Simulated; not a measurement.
Ordered cells of Cd(Se,Te) on the zincblende lattice and the end members CdSe and CdTe in the same lattice type (28.87 and 35.29 Å³ an atom), all relaxed with r2SCAN; x is the share of Te. Simulated, non-magnetic, generated structures, which need not be known phases.

- Cd2TeSe (R3m, 4 atoms): the symmetry is R3m (No. 160, trigonal); a = 4.491 Å, c = 21.990 Å in the conventional setting, 32.00 Å³ an atom. Around Se lie 4 Cd at 2.65–2.71 Å; around Te lie 4 Cd at 2.80–2.84 Å; around Cd lie 3 Se at 2.71 Å and 1 Te at 2.84 Å; around Cd lie 1 Se at 2.65 Å and 3 Te at 2.80 Å.
- Cd2TeSe (P-4m2, 4 atoms): the symmetry is P-4m2 (No. 115, tetragonal); conventional cell a = 4.496 Å, c = 6.323 Å, 31.95 Å³ an atom. Around Se lie 4 Cd at 2.68 Å; around Cd lie 2 Se at 2.68 Å and 2 Te at 2.81 Å; around Te lie 4 Cd at 2.81 Å.
- Cd4Te3Se (P-43m, 8 atoms): the symmetry is P-43m (No. 215, cubic); a = 6.454 Å in the conventional setting, 33.61 Å³ an atom. Around Se lie 4 Cd at 2.69 Å; around Cd lie 1 Se at 2.69 Å and 3 Te at 2.83 Å; around Te lie 4 Cd at 2.83 Å.

| cell | x | energy above the end members (meV/atom) | volume against the straight line (%) |
| --- | --- | --- | --- |
| Cd2TeSe (R3m, 4 atoms) | 0.500 | +20 | -0.2 |
| Cd2TeSe (P-4m2, 4 atoms) | 0.500 | +15 | -0.4 |
| Cd4Te3Se (P-43m, 8 atoms) | 0.750 | +10 | -0.2 |

The energies are static r2SCAN values for these orderings, counted from the weighted end members.

Timing: 21 timed runs behind this (inputs of 2 to 8 atoms) took 2.5 to 66 s of wall time each (median 17 s), on 2 to 4 threads of various AMD EPYC and Arm Neoverse processors (where recorded). Among them: r2SCAN single point (5 runs), 2.5 to 23 s each; r2SCAN relaxation (5 runs), 6.8 to 66 s each. Each time covers all that its run computed. Some hosts were shared, and the program was a development build.
